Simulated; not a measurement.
# AlIr: settings compared

The input file (plane waves):

```yaml
crystal:
  lattice:
    - [3.021876, 0.0, 0.0]
    - [0.0, 3.021876, 0.0]
    - [0.0, 0.0, 3.021876]
  atoms:
    - { symbol: Ir, position: [0.5, 0.5, 0.5] }
    - { symbol: Al, position: [0.0, 0.0, 0.0] }
  symmetry: { tolerance: 0.0003 }
kpoints:
  mp_grid: { grid: [6, 6, 6], shift: [0, 0, 0] }
magnetization:
  spin_polarized: false
scf:
  occupations: { method: fermi_dirac, width: 0.0384 }
hamiltonian:
  pseudopotentials: { kind: paw }
  xc: pbe
basis:
  ecutwfc: 420
output:
  forces: true
  stress: true
  eigenvalues: true
  write_density: true
  write_potential: true
  elf: true
  volumetric_format: npy
```

Launch command:

```bash
dft run input.yaml --threads 1 --pin off --max-ram 2560MiB --backend cpu --events-out ev --progress --plain --runs-dir out
```

Origin of the cell: a known structure type with other elements, at an estimated volume, so it need not be a known compound.

Output of this run (shortened):

```
Pseudopotentials: kind: paw
Pseudopotential: Ir, paw, valence charge 17, recommended cutoff 420 eV (normal), Ir.paw
Pseudopotential: Al, paw, valence charge 3, recommended cutoff 420 eV (normal), Al.paw
Functional definition: PBE
  exchange = pbe_x(kappa = kappa, mu = beta*pi^2/3)
  correlation = pbe_c(beta = beta)
Crystal: 2 atoms, lattice volume = 27.595 Å³
Basis set: ecut = 420 eV, 515 PW (Γ), exchange–correlation on 48×48×48 points (8 copies of the dense FFT grid, shifted against one another)
Bands: 14, of which v1, the nominal top of the filled ones, is band 10 counted from 1 (9 counted from 0)
Symmetry: 48 space group operations
Space group: Pm-3m (ITA 221), of the structure as read, at distance tolerance 9.1e-4 Å
k-points: 20 of 216
[… 4 lines left out …]
Initial density: superposition of atomic densities (neutral atoms: chi_scale 0, normalization atom), corrected by the library's trained network
Functional: x = pbe(κ = 0.804, μ = 0.219515), c = pbe(β = 0.066725)
SCF iter   1: F=—  HF=-12474.617743 eV  Δρ=3.50e-3  dr2=3.65e-3
SCF iter   2: F=—  HF=-12474.617997 eV  Δρ=2.07e-3  dr2=1.51e-3
SCF iter   3: F=—  HF=-12474.617835 eV  Δρ=2.18e-4  dr2=1.31e-5
SCF iter   4: F=—  HF=-12474.617803 eV  Δρ=3.58e-5  dr2=1.18e-7
SCF iter   5: F=-12474.617803 eV  HF=-12474.617803 eV  Δρ=3.40e-6  dr2=2.79e-9
SCF iter   6: F=-12474.617803 eV  HF=-12474.617803 eV  Δρ=4.02e-7  dr2=1.15e-11
SCF 1 converged in 6 iterations: F = -12474.617803 eV  dr2 = 1.15e-11
SCF converged after 6 iterations
Free energy (F): -12474.617803 eV
Harris-Foulkes:  -12474.617803 eV  (|F-HF|=1.82e-12)
Internal energy: -12474.610992 eV  (E = F + TS)
E sigma→0 (E₀):  -12474.614398 eV
Entropy (-TS):   -0.006811 eV (-3.405 meV/atom)
Fermi energy:    18.484183 eV
--- Per-component energies (eV) ---
  E_band       = -169.890244
  E_kinetic    = 651.313128
  E_local      = -1660.292694  (includes V_loc(G=0)·N_el)
  E_nonlocal   = 82.373664
  E_hartree    = 662.342022
  E_xc         = -309.766993
  E_vxc        = -331.777439  (∫ρ·V_xc dr)
  E_paw        = -9691.196714  (= ΣΔE_a)
  E_vpaw       = -236.191011  (= ΣTr[D̂ρ^β])
  E_aug_tail   = 0.000061  (compensation charges beyond the density's cutoff)
  E_ewald      = -2209.383467
  E_smearing   = -0.006811  (= −TS)
  Σ components = -12474.617803   (vs F -12474.617803, Δ=0.00e0)
--- Forces (eV/Å), atoms counted from 1 ---
  atom   1  Ir     0.000000    -0.000000     0.000000
  atom   2  Al    -0.000000     0.000000     0.000000
  max |Σ_I F_I| component: 0.0 eV/Å
--- Stress (GPa, compression-positive) ---
       -0.523255      -0.000000       0.000000
       -0.000000      -0.523255      -0.000000
        0.000000      -0.000000      -0.523255
  P = ⅓ Tr σ = -0.5233 GPa (-5.233 kbar)
```

The same input was run again with these changes:

1. `scf.occupations.method` fermi_dirac → tetrahedron; `scf.occupations.width` 0.0384 → default
2. `basis.ecutwfc` 420 → "18.4 Ry"; `hamiltonian.pseudopotentials` { kind: paw } → { kind: nc }
3. `magnetization` { spin_polarized: false } → { spin_polarized: true } (starts: random); typed moments: Ir1 1, Al2 -0.5
4. `crystal.symmetry` { tolerance: 0.0003 } → { detect: false }

| run | end | SCF iterations | P (GPa) | max force component (eV/Å) | moment (μB) | ΔE(σ→0) (meV/atom) |
| --- | --- | --- | --- | --- | --- | --- |
| base | converged | 6 | -0.52 | 0.000 | – | 0 |
| 1 | converged | 6 | -1.45 | 0.000 | – | -11.02 |
| 2 | converged | 10 | -6.44 | 0.000 | – | – |
| 3 | converged | 10 | -0.52 | 0.000 | 0.00 | 0.00 |
| 4 | converged | 6 | -0.52 | 0.000 | – | 0.00 |

Energies are compared only where functional, datasets, charge and starting cell are the same.

Not properties of the system: run 2 (too coarse or loose: `basis.ecutwfc` = "18.4 Ry").

Caveats of the base run: no moments, though an odd count or open d shells may carry them; no spin-orbit coupling, though heavy elements are present; the k mesh is coarse if the cell is a metal.

Run 1: forces and stress under tetrahedra may miss the slope of the energy.
Run 2: the cutoff lies below the datasets' advice.
Run 3: a starting moment was lost.

The base run took 0.55 s on 1 thread of AMD EPYC 9R14 (Zen 4), on a shared host, peak memory 0.33 GiB, from the program's own first density.
